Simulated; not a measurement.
## Is this BaO structure a true minimum?

The cell was found from a structure generator's guess, not taken from experiment.

Level of theory: DFT PBE, scalar-relativistic, plane waves, PAW. Plane waves to 420 eV, a k mesh through Γ of 12×12×2 on the computed 12-atom cell and Gaussian smearing (0.02 eV); no spin polarisation.

The cell below (12 atoms, space group P6_3/mmc (No. 194)) is relaxed within its symmetry.

```
Ba O
1.0
     3.89483    0.00000    0.00000
    -1.94741    3.37302    0.00000
     0.00000    0.00000   19.57014
Ba O
6 6
Direct
  0.66667 0.33333 0.91702
  0.33333 0.66667 0.41702
  0.33333 0.66667 0.08298
  0.66667 0.33333 0.58298
  0.00000 0.00000 0.25000
  0.00000 0.00000 0.75000
  0.66667 0.33333 0.33454
  0.33333 0.66667 0.83454
  0.33333 0.66667 0.66546
  0.66667 0.33333 0.16546
  0.00000 0.00000 0.00000
  0.00000 0.00000 0.50000
```

For the test it was strained at random (σ = 1.5 % a component), the atoms were moved at random (σ = 0.15 Å), and all was relaxed again on a coarse 6×6×1 mesh (in the run’s order of axes) with 0.10 eV smearing, with no symmetry imposed.

Problem. What happens?

Solution. It returns, within 1 meV/atom of the unmoved cell on that mesh and with the same symmetry when read at 0.1 Å (P1 at 0.01 Å, so small strains and shifts remain). So it is stable against the distortions that fit this cell and that this random move excites. Modes that don't fit the cell aren't tested.

Wall time of the runs with 12 atoms in the input, where recorded: PBE single point, 4.5 s; PBE cell relaxation (2 runs), 1.7 to 2.3 min each. They ran on one thread of Intel Xeon Platinum 8488C (Sapphire Rapids). Launch command: `dft run input.yaml --threads 1 --pin off --max-ram 2560MiB --backend cpu --events-out ev --progress --plain --runs-dir out`. Each time covers all that its run computed. The hosts were shared, and the program was a development build.
